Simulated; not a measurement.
**Two states of Gd2TlCo2**

```xyz
10
Lattice="5.0410 2.9469 0.0000 5.0410 -2.9469 0.0000 1.9569 0.0000 -7.9135" Properties=species:S:1:pos:R:3 pbc="T T T"
Co    8.3960   -2.1144   -7.8664
Co    4.6215   -2.1144   -4.0038
Co    3.6430    2.1144   -0.0471
Co    7.4175    2.1144   -3.9096
Gd    4.8352    0.8601   -5.1098
Gd    8.1823    0.8601   -6.7604
Gd    7.2038   -0.8601   -2.8037
Gd    3.8567   -0.8601   -1.1531
Tl    6.5087   -2.2090   -5.9351
Tl    5.5303    2.2090   -1.9784
```

Level: PBE; 420 eV; 4×4×3 Γ-centred mesh; cold occupations (width 0.0554 eV); the program, fixed geometry.

State A: Co1 up, Co2 down, Co3 up, Co4 down, Gd5 up, Gd6 down, Gd7 up, Gd8 down (collinear spin). State B: Co1 up, Co2 down, Co3 up, Co4 down, Gd5 up, Gd6 up, Gd7 up, Gd8 up (collinear spin).

Task: Compare the two self-consistent states.

Result: State A is lower by 2.9 meV an atom at zero smearing. So small a gap isn't resolved on this mesh where a state is a metal.

```
state  free energy (meV/atom)  largest moment in a small sphere (μB)  net moment (μB/cell)  gap on mesh (eV)  pressure (GPa)  largest force (eV/Å)
    A                     0.0                                   7.05                  0.00             metal            -7.4                  1.23
    B                     3.0                                   7.09                 28.21             metal            -7.6                  1.26
```

Origin: a known structure type with other elements, at an estimated volume, so it need not be a known compound. Caveats: the k mesh is coarse if the cell is a metal; f shells without a U or exact exchange are poorly placed.

Timing: of two timed runs behind this (inputs of 10 atoms), the shorter took 2.8 min of wall time and the longer 2.9 min, on 2 threads (processor not recorded). The program was a development build.
